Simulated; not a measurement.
## LaSb, relaxed from a wurtzite start to space group P6_3/mmc (read at 0.02 Å)

Method: PBE, scalar-relativistic; no spin polarisation; PAW, 420 eV, 8×8×4 k-mesh, Gaussian smearing of 0.05 eV; PAW files: the program's generated set soft_2.

```
La Sb
1.0
     5.56193    0.00000    0.00000
    -2.78097    4.81678    0.00000
     0.00000    0.00000    6.48614
La Sb
2 2
Cartesian
  2.7810 1.6056 0.4060
  0.0000 3.2112 3.6491
  2.7810 1.6056 3.6491
  0.0000 3.2112 0.4060
```

The start was a prototype's sites filled with these elements. The Crystallography Open Database lists the compound in space group Fm-3m (rock salt), so this is a trial structure.

The cell is relaxed to zero pressure at this level.

The cell has space group P6_3/mmc (read at 0.01 Å). In it the stress is 0.00, 0.00, 0.00, 0.00, 0.00, 0.00 GPa and the largest force component 0.000 eV/Å. Each change below starts from this cell, without further relaxation. Stress is in GPa, positive in compression, in the order xx, yy, zz, yz, xz, xy; energies are counted from the cell above and are free energies with the smearing's entropy, which match forces and stress in a metal.

Problem. What happens when atom 4 (Sb) is moved by 0.20 Å along z?

Solution. The energy changes by 81.3 meV per cell, and the force on it along the shift is -0.871 eV/Å (−F/u = 4.35 eV/Å²). Stress: -0.11, -0.11, 0.84, 0.00, 0.00, 0.00. The gap on the mesh goes from 0.03 eV (close to the smearing width) to 0.17 eV.
| atom | Fx (eV/Å) | Fy | Fz |
| --- | --- | --- | --- |
| La1 | 0.000 | 0.000 | 0.035 |
| La2 | 0.000 | 0.000 | 0.673 |
| Sb3 | 0.000 | 0.000 | 0.163 |
| Sb4 | 0.000 | 0.000 | -0.871 |
In a harmonic crystal the energy would rise by −½F·u = ½ × 4.35 × 0.20² eV = 87.1 meV, close to the run's value; the rest is anharmonic or numerical.

Problem. What happens when atom 4 (Sb) is moved by 0.05 Å along y?

Solution. The energy changes by 5.0 meV per cell, and the force on it along the shift is -0.205 eV/Å (−F/u = 4.10 eV/Å²). Stress: -0.24, 0.28, -0.01, 0.00, 0.00, 0.00.
| atom | Fx (eV/Å) | Fy | Fz |
| --- | --- | --- | --- |
| La1 | 0.000 | 0.179 | 0.000 |
| La2 | 0.000 | 0.019 | 0.000 |
| Sb3 | 0.000 | 0.007 | 0.000 |
| Sb4 | 0.000 | -0.205 | 0.000 |
In a harmonic crystal the energy would rise by −½F·u = ½ × 4.10 × 0.05² eV = 5.1 meV, which matches.

Problem. A single strain component, atoms carried along, gave the stress -0.57, -1.19, -0.24, 0.00, 0.00, 0.00. Which component, and about how large?

Solution. An engineering strain of 2 % in yy; the energy changes by 13.3 meV per cell.

Problem. What stress follows from an engineering strain of -1 % in zz, atoms carried along?

Solution. 0.13, 0.13, 1.23, 0.00, 0.00, 0.00 GPa; the energy changes by 6.5 meV per cell. The gap on the mesh goes from 0.03 eV (close to the smearing width) to zero (metallic).
The change of the stress over the strain gives a clamped-atom stiffness of about 123 GPa for this component, a secant value that lies under the elastic constant in tension and over it in compression, by several per cent for each per cent of strain.
In a harmonic crystal the energy would rise by V(½Cε² − σ₀ε), with σ₀ the stress of the unstrained cell, = 6.7 meV, which matches.

Problem. All atoms and the cell are disturbed at random:
```xyz
4
Lattice="5.4722 0.0074 -0.0402 -2.7297 4.8036 0.0529 -0.0469 0.0442 6.5169" Properties=species:S:1:pos:R:3 pbc="T T T"
La    2.7285    1.6493    0.4033
La    0.0163    3.2248    3.6861
Sb    2.6957    1.5870    3.6754
Sb   -0.0142    3.2161    0.4092
```
Give the energy change, the stress and the forces.

Solution. 30.2 meV per cell; stress 1.17, 0.65, -0.31, -0.19, 0.21, -0.35 GPa.
```tsv
atom	Fx (eV/Å)	Fy	Fz
La1	0.012	-0.276	0.031
La2	-0.271	-0.002	-0.043
Sb3	0.220	0.088	-0.072
Sb4	0.039	0.190	0.083
```

Problem. All atoms and the cell are disturbed at random:
```xyz
4
Lattice="5.5345 0.0082 -0.0605 -2.7602 4.8032 -0.0277 -0.0705 -0.0780 6.5003" Properties=species:S:1:pos:R:3 pbc="T T T"
La    2.7656    1.5629    0.3549
La   -0.0320    3.1980    3.5993
Sb    2.7099    1.5628    3.6219
Sb    0.0170    3.2015    0.3755
```
Give the energy change, the stress and the forces.

Solution. 19.4 meV per cell; stress -0.08, 0.74, -0.14, 0.34, 0.30, -0.25 GPa.
| atom | Fx (eV/Å) | Fy | Fz |
| --- | --- | --- | --- |
| La1 | 0.058 | 0.192 | 0.025 |
| La2 | -0.086 | -0.181 | 0.089 |
| Sb3 | 0.104 | 0.102 | -0.053 |
| Sb4 | -0.075 | -0.113 | -0.061 |

Scalar-relativistic only: spin–orbit splittings of the heavy atoms' levels are missing.

Run times: 7 timed runs behind this (PBE single point; inputs of 4 atoms) took 5.9 to 40 s of wall time each (median 18 s), on 2 threads of Arm Neoverse V2. Launch command: `dft run input.yaml --threads 2 --pin off --max-ram 2662MiB --backend cpu --events-out ev --progress --plain --runs-dir out`. The hosts were shared, so the times are rough. The program was a development build.
